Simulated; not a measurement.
A plane-wave DFT run (scalar-relativistic PAW potentials unless the input names others): input and command.

```yaml
crystal:
  lattice:
    - [5.4727371092, 0.0, 0.0]
    - [0.0, 5.4727371092, 0.0]
    - [0.0, 0.0, 30.0]
  atoms:
    - { symbol: Sn, position: [0.0, 0.0, 0.5] }
    - { symbol: Sn, position: [0.5, 0.5, 0.5] }
    - { symbol: Se, position: [0.0, 0.5, 0.5330427386] }
    - { symbol: Se, position: [0.5, 0.0, 0.4669572614] }
  periodic: [true, true, false]
basis:
  ecutwfc: 420
kpoints:
  mp_grid: { grid: [8, 8, 1] }
hamiltonian:
  xc: pbe
  dispersion: d3bj
  hubbard: { sites: [{ species: Sn, l: p, u_eff: 40.0 }] }
scf:
  occupations: { method: gaussian, width: 0.1 }
  max_iter: 50
output:
  forces: true
  eigenvalues: true
  stress: true
efield:
  axis: 3
  amplitude: 0.35
```

```bash
dft run input.yaml --threads 2 --pin off --max-ram 5120MiB --backend cpu --events-out ev --progress --plain --runs-dir out
```

Abridged log:
```
Basis set: ecut = 420 eV, 17505 PW (Γ), exchange–correlation on 80×80×432 points (8 copies of the dense FFT grid, shifted against one another)
Bands: 36, of which v1, the nominal top of the filled ones, is band 30 counted from 1 (29 counted from 0)
Symmetry: 8 space group operations
k-points: 15 of 64
SCF iter   1: F=—  HF=-22951.721564 eV  |F-HF|=—  |Δ(HF+E_count)|=         —  Δρ=2.47e-2  dr2=1.38e1  ethr=3.10e-3  p=0.330 e·Å  V_vac-E_F(+/−)=5.24/1.50 eV  ⟨swp⟩=17.6  Hψ=3540  notcnv=0
efield: sawtooth ramp at fractional position 0.7833 (placed from the atoms, in the widest stretch of the axis that holds none; the zero of the levels goes with the place), width 0.4333; the density the first Hamiltonian is built on has a dipole p = 0.330 e·Å; `efield.dipole_correction` is off, so that where the cell repeats along the axis the dipole's images put a field D = 6.65e-2 V/Å through it; the planar-averaged density in the ramp window peaks in size at 1.0e-3 e/Å³
SCF iter   2: F=—  HF=-22958.679806 eV  |F-HF|=—  |Δ(HF+E_count)|=    6.96e0  Δρ=9.14e-3  dr2=1.62e0  ethr=3.10e-3  p=0.221 e·Å  V_vac-E_F(+/−)=4.87/0.48 eV  ⟨swp⟩=5.7  Hψ=1550  notcnv=0  defer=21
SCF iter   3: F=—  HF=-22964.278736 eV  |F-HF|=—  |Δ(HF+E_count)|=    5.60e0  Δρ=2.81e-3  dr2=1.75e-1  ethr=2.70e-3  p=0.285 e·Å  V_vac-E_F(+/−)=4.52/0.53 eV  ⟨swp⟩=5.4  Hψ=1523  notcnv=0  defer=22
SCF iter   4: F=—  HF=-22964.384716 eV  |F-HF|=—  |Δ(HF+E_count)|=   1.06e-1  Δρ=1.33e-3  dr2=7.42e-2  ethr=2.92e-4  p=0.155 e·Å  V_vac-E_F(+/−)=5.02/0.24 eV  ⟨swp⟩=5.0  Hψ=1545  notcnv=0  defer=21
SCF iter   5: F=—  HF=-22964.379734 eV  |F-HF|=—  |Δ(HF+E_count)|=   4.98e-3  Δρ=6.64e-4  dr2=2.50e-2  ethr=1.24e-4  p=0.263 e·Å  V_vac-E_F(+/−)=4.63/0.50 eV  ⟨swp⟩=6.0  Hψ=1224  notcnv=0  defer=22
SCF iter   6: F=—  HF=-22964.375191 eV  |F-HF|=—  |Δ(HF+E_count)|=   4.54e-3  Δρ=2.51e-4  dr2=1.83e-3  ethr=4.16e-5  p=0.231 e·Å  V_vac-E_F(+/−)=4.78/0.45 eV  ⟨swp⟩=3.4  Hψ=937  notcnv=0  defer=20
SCF iter   7: F=—  HF=-22964.375340 eV  |F-HF|=—  |Δ(HF+E_count)|=   1.49e-4  Δρ=1.08e-4  dr2=1.36e-4  ethr=3.05e-6  p=0.221 e·Å  V_vac-E_F(+/−)=4.81/0.42 eV  ⟨swp⟩=3.8  Hψ=1168  notcnv=0  defer=20
SCF iter   8: F=—  HF=-22964.375306 eV  |F-HF|=—  |Δ(HF+E_count)|=   3.40e-5  Δρ=4.18e-5  dr2=2.83e-5  ethr=2.27e-7  p=0.221 e·Å  V_vac-E_F(+/−)=4.81/0.43 eV  ⟨swp⟩=2.6  Hψ=884  notcnv=0  defer=20
SCF iter   9: F=—  HF=-22964.375301 eV  |F-HF|=—  |Δ(HF+E_count)|=   4.92e-6  Δρ=4.40e-6  dr2=2.89e-7  ethr=4.72e-8  p=0.221 e·Å  V_vac-E_F(+/−)=4.82/0.43 eV  ⟨swp⟩=3.1  Hψ=989  notcnv=0  defer=20
SCF iter  10: F=-22964.375301 eV  HF=-22964.375301 eV  |F-HF|=2.60e-8  |Δ(HF+E_count)|=   2.28e-8  Δρ=1.55e-6  dr2=3.95e-8  ethr=1.67e-10  p=0.221 e·Å  V_vac-E_F(+/−)=4.82/0.43 eV  ⟨swp⟩=28.9  Hψ=5101  notcnv=0
SCF 1 converged in 10 iterations: F = -22964.375301 eV  dr2 = 3.95e-8
SCF converged after 10 iterations
Free energy (F): -22964.375301 eV
Harris-Foulkes:  -22964.375301 eV  (|F-HF|=2.60e-8)
Internal energy: -22964.375301 eV  (E = F + TS)
E sigma→0 (E₀):  -22964.375301 eV
Fermi energy:    -2.739375 eV
Dipole field:    D = 0.044559 V/Å  (p = 0.221259 e·Å, saw-weighted)
Work function:   not extracted (applied field tilts the vacuum); planar V_es + V_field profile in the machine report
Levels:          The Fermi level and band energies are counted from a zero that moves with the ramp; work functions are not
  E_disp       = -0.618595  (pairwise vdW)
--- Forces (eV/Å), atoms counted from 1 ---
  atom   1  Sn     0.00000000     0.00000000     0.22029441
  atom   2  Sn     0.00000000     0.00000000     0.22029441
  atom   3  Se     0.00000000     0.00000000     2.33387164
  atom   4  Se     0.00000000     0.00000000    -2.77449272
--- 2D stress c σ (N/m, compression-positive) ---
       13.701790       0.000000       0.000000
        0.000000      13.701790       0.000000
        0.000000       0.000000       0.000000
  P = ½ c Tr σ = 13.7018 N/m
Occupation matrices written to <dir>
```

Task: What should be changed?

Result: The fault is an enormous or negative U (hamiltonian.hubbard: not typed → {"sites": [{"species": "Sn", "l": "p", "u_eff": 40.0}]}, the first being the value of the sound run). Setting it back cures it. The run converged all the same, with an energy at zero smearing 5.8 eV/atom above the reference's (the Hamiltonian itself differs), largest force 2.774 eV/Å, gap on the mesh 1.63 eV, so convergence alone doesn't show that an input is right. A reference run from the same start on usual settings converged with largest force 0.060 eV/Å, no gap on the mesh.

The run took 26 s on 2 threads of Intel(R) Xeon(R) 6975P-C (Granite Rapids) (shared host), peak memory 1.3 GiB.